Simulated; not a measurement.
Calculated with an electronic-structure code: CoO, single run

Launch command:

```bash
dft run input.yaml --threads 1 --pin off --max-ram 2560MiB --backend cpu --events-out ev --progress --plain --runs-dir out
```

Input:

```yaml
crystal:
  lattice:
    - [2.2593977, 2.2593977, 0.0]
    - [-2.2593977, 2.2593977, 0.0]
    - [0.0, 0.0, 4.5187954]
  atoms:
    - { symbol: Co, position: [0.0, 0.0, 0.0], spin: -2.3 }
    - { symbol: Co, position: [0.5, 0.5, 0.5], spin: 2.3 }
    - { symbol: O, position: [0.5, 0.0, 0.25] }
    - { symbol: O, position: [0.0, 0.5, 0.75] }
kpoints:
  mp_grid: { grid: [6, 6, 4], shift: [0, 0, 0] }
magnetization:
  spin_polarized: true
  spin_orbit: true
scf:
  occupations: { method: fermi_dirac }
  max_iter: 50
hamiltonian:
  pseudopotentials: { kind: nc }
  xc: r2scan
basis:
  ecutwfc: 500
output:
  forces: true
  stress: true
  eigenvalues: true
```

Origin of the cell: a known structure type with other elements, at an estimated volume, so it need not be a known compound.

Output:

```
Error: 2 input errors — fix all and re-run
  1. inconsistent input (magnetization.spin_orbit, magnetization.noncollinear): true requires noncollinear: true — spin–orbit coupling acts on 2-spinor wavefunctions; set both flags
  2. inconsistent input (magnetization.spin_orbit, hamiltonian.pseudopotentials.kind): true requires a fully-relativistic hamiltonian.pseudopotentials.kind (nc_fr or paw_fr), or kind: all_electron without datasets and paw, which then solves Dirac's equation on LAPW. paw_fr resolves this project's PAW files (source: dft) by j as it reads them
```

Q: Why did it fail?

A: It holds spin-orbit coupling on scalar files: `magnetization` typed as { spin_polarized: true, spin_orbit: true }; `hamiltonian.pseudopotentials` typed as { kind: nc }. The program refused the input.

The run behind this (4 atoms in its input) lasted 0.01 s of wall time on one thread of Arm Neoverse V2. The host was shared, so the time is rough. The program was a development build.
